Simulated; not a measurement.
# Equilibrium volume of CuI by functional

```xyz
2
Lattice="0.0000 3.0395 3.0395 3.0395 0.0000 3.0395 3.0395 3.0395 0.0000" Properties=species:S:1:pos:R:3 pbc="T T T"
Cu    0.0000    0.0000    0.0000
I     1.5198    1.5198    1.5198
```

The structure comes from a relaxation in the same program, started in the zincblende type, and has space group F-43m. Whether it is a known phase or the ground state wasn't checked.

No spin–orbit coupling, which matters for the heavy atoms here.

All-electron LAPW, scalar-relativistic.

Numerical set-up: a Γ-centred 12×12×12 k mesh, Fermi–Dirac smearing of 0.05 eV, basis error target 1 meV/atom, no spin polarisation.

With PBE, a Birch–Murnaghan fit over five volumes gives V0 = 28.09 Å³/atom, B0 = 38.9 GPa and B0′ = 5.24. At the listed cell (28.08 Å³/atom) the functionals give these pressures:

| functional | P (GPa) |
| --- | --- |
| PBE | 0.01 |
| LDA | -4.67 |
| PBEsol | -2.86 |
| r²SCAN | -1.18 |

Task: Taking the stiffness at this cell, B = B0 + B0′P = 39.0 GPa, to hold for all functionals, estimate each one's zero-pressure volume for this shape.

Result: Murnaghan's form from the cell, V0 = V (1 − B0′P/B)^(−1/B0′), gives PBEsol 26.39, r²SCAN 27.30 Å³/atom, against 28.09 for PBE; in length, PBEsol -2.1 %, r²SCAN -0.9 % from PBE. Each functional's own stiffness differs, by 20 to 30 % at times, and the shifts of volume are uncertain by as much. LDA lies too far from zero pressure for this estimate.

Task: A second PBEsol run at V/V(cell) = 1.04 gives -4.03 GPa. Use both PBEsol points to improve its estimate.

Result: The mean modulus over that step is −ΔP/Δln V = 30 GPa. A Murnaghan curve with the same B0′ through both points has B0 = 48 GPa and V0 = 26.15 Å³/atom, which replaces the first estimate of 26.39.

Run times: 9 timed runs behind this (inputs of 2 atoms) needed 44 to 52 s of wall time each (median 45 s), on one thread (processor not recorded). Launch command of the longest: `dft run input.yaml --threads 1 --pin off --max-ram 2048MiB --backend cpu --events-out ev --progress --plain --runs-dir out`. The program was a development build.
